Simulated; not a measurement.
5 guesses for BaO3 and where they end

These are results of DFT PBE, scalar-relativistic, plane waves, PAW, not measurements. All cells share a 420 eV cutoff and Γ-centred k meshes spaced at most about 0.3 Å⁻¹ (about 0.25 or finer for metals, 2π included). Collinear spin in cells that started with moments and kept them past the coarse steps, no spin elsewhere.

Each guess was relaxed in cell and atoms at zero pressure, within the symmetry of its start. Temperature and zero-point effects are left out. Coordination counts O atoms around Ba (those within 1.25 times the shortest such distance or 1.15 times the sum of covalent radii; a plus sign parts nearer from farther groups).

```
guess    made from  start group  V start (Å³/atom)            end group  V end (Å³/atom)  coordination at the end  gap on mesh (eV)  largest moment (μB)  E over the lowest end (meV/atom)
    1   BeFe3 type         Cmmm               16.7                 Cmmm             22.0                   Ba 2+4                 0                  0.4                                 0
    2  random cell       P4/mmm               16.4                Pm-3m             16.0                    Ba 12                 0                  1.3                               563
    3   Al3Cu type       P4/mmm               15.6               P4/mmm             21.6                   Ba 2+8                 0                  0.4                                 5
    4    TmF3 type        Fm-3m               13.0  Fm-3m (BiF3 (D0_3))             15.6                   Ba 8+6                 0                  1.5                               499
    5   Co3Rh type        P-6m2               16.7                    ?                ?                        ?                 ?                    ?                                 ?
```

Guess 5 as it starts:

```
Ba O
1.0
     2.90257    0.00000    0.00000
    -1.45129    2.51370    0.00000
     0.00000    0.00000    9.16495
Ba O
1 3
Cartesian
  1.4513 0.8379 4.5825
  1.4513 0.8379 0.0000
  0.0000 1.6758 6.9703
  0.0000 1.6758 2.1947
```

**Question.** Predict the end of this guess and its energy over the lowest end.

**Answer.** It ends in space group P-6m2 (No. 187), with a = 4.061 Å, c = 5.210 Å, 18.6 Å³/atom and no gap, with moments up to 1.5 μB. It lies 0.77 eV/atom over the lowest end, above guess 2 and so the highest of the set. Counting O atoms around Ba, this end has Ba 8 and the lowest (guess 1) has Ba 2+4. The lowest (guess 1) holds O–O pairs (shortest 1.32 Å, as in superoxide); in this end the shortest O–O distance is 2.32 Å.

```
Ba O
1.0
     4.06084    0.00000    0.00000
    -2.03042    3.51679    0.00000
     0.00000    0.00000    5.21020
Ba O
1 3
Direct
  0.66667 0.33333 0.50000
  0.66667 0.33333 0.00000
  0.33333 0.66667 0.77721
  0.33333 0.66667 0.22279
```

Energies over the elements count from the elements' standard structures at the same level (O₂ as a molecule), with no fitted energy shifts.

**Question.** Is the lowest end bound against the elements?

**Answer.** Yes: its formation energy is −0.97 eV/atom. It lies below the elements, which doesn't yet make it stable against other compounds or structures.

The k mesh leaves some 4 meV/atom of noise in the energy of each metallic cell. The magnetic state reached may not be the lowest. Cells relaxed within their symmetry can be saddle points. A lower structure may well exist outside this small set. Some structure types and database cells were kept out of the candidates from the start, so a known form may be missing.

Run times: 5 of the runs behind this (PBE cell relaxation; inputs of 4 atoms) took 28 s to 5.9 min of wall time each (median 2.9 min), on one thread of Intel Xeon Platinum 8259CL (Skylake/Cascade Lake). Launch command: `dft run input.yaml --threads 1 --pin off --max-ram 2560MiB --backend cpu --events-out ev --progress --plain --runs-dir out`. The hosts were shared, and the program was a development build.
